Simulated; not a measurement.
All numbers below come from an electronic-structure code, DFT PBE, scalar-relativistic, plane waves, PAW. All cells share a 420 eV cutoff and Γ-centred k meshes spaced at most about 0.3 Å⁻¹ (about 0.25 or finer for metals, 2π included). No spin polarisation.

Temperature and zero-point effects are left out.

Two relaxed structures of MgSnO₄:

A.

```cif
data_structure
_symmetry_space_group_name_H-M 'P4/mmm'
_symmetry_Int_Tables_number 123
_cell_length_a 3.9839
_cell_length_b 3.9839
_cell_length_c 4.2527
_cell_angle_alpha 90.000
_cell_angle_beta 90.000
_cell_angle_gamma 90.000
_cell_volume 67.50
loop_
_atom_site_label
_atom_site_type_symbol
_atom_site_symmetry_multiplicity
_atom_site_Wyckoff_symbol
_atom_site_fract_x
_atom_site_fract_y
_atom_site_fract_z
_atom_site_occupancy
Mg1 Mg 1 d 0.50000 0.50000 0.50000 1
Sn1 Sn 1 b 0.00000 0.00000 0.50000 1
O1 O 4 i 0.00000 0.50000 0.24783 1
```

B.

```cif
data_structure
_symmetry_space_group_name_H-M 'Cmmm'
_symmetry_Int_Tables_number 65
_cell_length_a 6.7678
_cell_length_b 6.8365
_cell_length_c 3.2149
_cell_angle_alpha 90.000
_cell_angle_beta 90.000
_cell_angle_gamma 90.000
_cell_volume 148.75
loop_
_atom_site_label
_atom_site_type_symbol
_atom_site_symmetry_multiplicity
_atom_site_Wyckoff_symbol
_atom_site_fract_x
_atom_site_fract_y
_atom_site_fract_z
_atom_site_occupancy
Mg1 Mg 2 b 0.50000 0.00000 0.00000 1
Sn1 Sn 2 d 0.00000 0.00000 0.50000 1
O1 O 4 i 0.50000 0.30152 0.00000 1
O2 O 4 h 0.30202 0.00000 0.50000 1
```

Question: Which would you expect to be lower, and how large is the difference?

Answer: B is lower, by 0.40 eV/atom. A has space group P4/mmm (No. 123), 11.2 Å³/atom and no gap on its mesh; B has Mg and Sn ordered on rutile sites, space group Cmmm (No. 65), 12.4 Å³/atom and no gap. Counting O atoms around Mg and Sn (those within 1.25 times the shortest such distance or 1.15 times the sum of covalent radii, 1.27 where that leaves under three), A has Mg 8, Sn 8 and B has Mg 6, Sn 6. The lower one is the more open, so pressure narrows the difference. Both come from invented guesses.

Cells relaxed within their symmetry can be saddle points.
